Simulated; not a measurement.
# Structure search for B4Ru

All numbers below come from DFT PBE, scalar-relativistic, plane waves, PAW. All cells share a 420 eV cutoff and Γ-centred k meshes spaced at most about 0.3 Å⁻¹ (about 0.25 or finer for metals, 2π included). Cells run with spin keep no moment; the others have no spin polarisation.

Formation energies are uncorrected and refer to the elements' standard structures at the same level.

These are static total energies at zero pressure. Larger cells and other orderings weren't all tried, so the list isn't exhaustive. For metals, differences of a few meV/atom aren't resolved.

Invented guesses were relaxed alike, and ends that match in structure were merged. ΔE counts from the first row. Coordination counts B atoms around Ru (those within 1.25 times the shortest such distance or 1.15 times the sum of covalent radii, 1.27 where that leaves under three; a plus sign parts nearer from farther groups). The ends were matched against large subsets of the Crystallography Open Database and the Materials Project, so a missing match doesn't prove that a structure is unreported.

| # | reached from | type and space group | atoms | Å³/atom | coordination | ΔE (meV/atom) | gap on mesh (eV) | in databases |
| --- | --- | --- | --- | --- | --- | --- | --- | --- |
| 1 | a relaxed cell, shaken at random and relaxed again | C2/m (No. 12) | 5 | 8.2 | Ru 10 | 0 | 0.00 | no match |
| 2 | FeCl4 type (Cmmm) | Cmmm (No. 65) | 5 | 8.6 | Ru 6+4 | 562 | 0.00 | no match |
| 3 | random cell | P6/mmm (No. 191) | 5 | 8.9 | Ru 2+12 | 909 | 0.00 | no match |
| 4 | random cell | P4/mmm (No. 123) | 5 | 9.3 | Ru 2 | 913 | 0.00 | no match |
| 5 | Hg4Pt type (Im-3m) | Im-3m (No. 229) | 5 | 10.5 | Ru 8 | 993 | 0.00 | no match |
| 6 | SnI4 type (P-43m) | P-43m (No. 215) | 5 | 9.5 | Ru 4 | 1100 | 0.00 | no match |
| 7 | random cell | P4/mmm (No. 123) | 5 | 12.7 | Ru 6 | 1145 | 0.00 | no match |
| 8 | random cell | Pm-3m (No. 221) | 5 | 8.3 | Ru 12+8 | 1307 | 0.00 | no match |

The lowest: Space group C2/m (No. 12), monoclinic, a = 7.105 Å, b = 2.880 Å, c = 3.984 Å, β = 90.3°. B on its first site is surrounded by 1 B at 1.65 Å, 2 B at 1.88 Å, 2 B at 2.02 Å, 1 B at 2.15 Å and 2 Ru at 2.21–2.32 Å; B on its second site has 1 B at 1.65 Å, 2 B at 1.88 Å, 3 Ru at 2.19–2.23 Å and 2 B at 2.20 Å; around Ru lie 10 B at 2.19–2.32 Å. Its energy over the elements is −0.05 eV/atom. A negative formation energy is needed for stability but isn't enough: competing phases decide. An observed structure of this formula, if there is one, may be missing.

```
B Ru
1.0
     3.55228   -1.44009    0.00000
     3.55228    1.44009    0.00000
    -0.01842    0.00000    3.98348
B Ru
4 1
Direct
  0.84920 0.84920 0.48334
  0.29521 0.29521 0.19369
  0.70479 0.70479 0.80631
  0.15080 0.15080 0.51666
  0.00000 0.00000 0.00000
```

The second: Space group Cmmm (No. 65), orthorhombic, a = 4.741 Å, b = 6.422 Å, c = 2.831 Å. B on a site of symmetry m2m is surrounded by 5 B at 1.89–1.95 Å and 1 Ru at 2.24 Å; B on a site of symmetry 2mm is surrounded by 1 B at 1.58 Å, 4 B at 1.89 Å and 2 Ru at 2.12 Å; around Ru lie 6 B at 2.12–2.24 Å and 4 B at 2.56 Å. Counting B atoms around Ru, the first has Ru 10 and the second has Ru 6+4. The first and the second both hold B–B chains. Shaken at random and relaxed again, row 6 falls into row 1, 1.10 eV/atom lower, so it is a saddle point or a shallow minimum. Cells without such a test can be saddle points. Some types were kept out of the candidates beforehand, so the set may lack a known form.
